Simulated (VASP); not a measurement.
Wanted: the native input for a VASP 6.6.1 run.

```yaml
Task: band structure
Functional: PBEsol
Potentials_or_basis: VASP PAW PBE potentials, release 64 (Ga_d, In_d, As)
Cutoff: 520 eV
k_mesh: 3 × 3 × 3
Occupations: gaussian, width 0.02 eV
Spin: no spin polarisation
Further_INCAR_settings: ALGO = Normal; EDIFF = 1e-06; NBANDS = 26
```

The system is InGaAs2.

```
Ga In As
1.0
     0.00000   -2.99532   -2.99532
    -2.99532    0.00000   -2.99532
     2.83657    2.83657   -5.83190
Ga In As
1 1 2
Direct
  0.62661 0.62661 0.12016
  0.12546 0.12546 0.62363
  0.50424 0.50424 0.48728
  0.99369 0.99369 0.01893
```

The cell comes from a database or a generator and needn't be the stable form of this composition.

One way to write it, as run:

POSCAR

```
InGaAs2                                 
1.0
    0.0000000001     -2.9953215151     -2.9953215153
   -2.9953215151      0.0000000001     -2.9953215153
    2.8365746761      2.8365746761     -5.8318961815
  Ga              In              As            
     1     1     2
Direct
     0.6266142836045235    0.6266142836045235    0.1201571491864624
     0.1254564654734227    0.1254564654734227    0.6236306035797418
     0.5042398086597106    0.5042398086597106    0.4872805740205676
     0.9936894422623429    0.9936894422623429    0.0189316732132284
```

INCAR.step1

```
ALGO = Normal
EDIFF = 1E-6
ENCUT = 520
GGA = PS
ISIF = 2
ISMEAR = 0
LASPH = T
LCHARG = T
LREAL = F
LWAVE = F
NBANDS = 26
NELM = 60
PREC = Accurate
SIGMA = 0.02
```

KPOINTS.step1

```
k-points
0
Gamma
  3 3 3
```

INCAR.step2

```
ALGO = Normal
EDIFF = 1E-6
ENCUT = 520
GGA = PS
ICHARG = 11
ISIF = 2
ISMEAR = 0
LASPH = T
LCHARG = F
LREAL = F
LWAVE = F
NBANDS = 26
NELM = 60
PREC = Accurate
SIGMA = 0.05
```

KPOINTS.step2

```
path GLB1,BZGX,QFP1Z,LP
10
line-mode
reciprocal
 0.0000000000  0.0000000000  0.0000000000  G
 0.0000000000 -0.5000000000  0.0000000000  L

 0.0000000000 -0.5000000000  0.0000000000  L
 0.3750000001 -0.3125000000  0.1875000000  B1

 0.3125000000 -0.3125000000  0.5000000000  B
 0.0000000000  0.0000000000  0.5000000000  Z

 0.0000000000  0.0000000000  0.5000000000  Z
 0.0000000000  0.0000000000  0.0000000000  G

 0.0000000000  0.0000000000  0.0000000000  G
 0.3437500000 -0.3437500000  0.0000000000  X

 0.3437500000 -0.3125000000  0.3437500000  Q
 0.5000000000  0.0000000000  0.5000000000  F

 0.5000000000  0.0000000000  0.5000000000  F
 0.4687499999  0.0000000000  0.6562500000  P1

 0.4687499999  0.0000000000  0.6562500000  P1
 0.0000000000  0.0000000000  0.5000000000  Z

 0.0000000000 -0.5000000000  0.0000000000  L
 0.0000000000 -0.4687499999  0.3437500000  P
```

Potentials or basis: VASP PAW PBE potentials, release 64 (Ga_d, In_d, As).

The run is started by

```console
$ cat potpaw_PBE.64/Ga_d/POTCAR potpaw_PBE.64/In_d/POTCAR potpaw_PBE.64/As/POTCAR > POTCAR
$ cp INCAR.step1 INCAR
$ cp KPOINTS.step1 KPOINTS
$ mpirun -np 1 vasp_std > vasp.out
$ cp INCAR.step2 INCAR
$ cp KPOINTS.step2 KPOINTS
$ mpirun -np 1 vasp_std > vasp.out
```

It gave:

```yaml
Band_gap_on_the_k_mesh: 0.18 eV, direct
Band_gap_along_the_path: 0.17 eV, indirect (least direct gap 0.18 eV)
```

Caveat: the k mesh is coarse (spacing up to 0.58 Å⁻¹), so the values aren't converged; the log is that of the step along the path at fixed density, whose energy, stress, charges and moments have no meaning; spin-orbit coupling is left out, which moves the levels of the heavy elements.

Run time: 2 min on 1 thread of Intel(R) Xeon(R) Platinum 8259CL CPU @ 2.50GHz (Skylake/Cascade Lake), with other jobs on the host, peak memory 0.39 GiB.
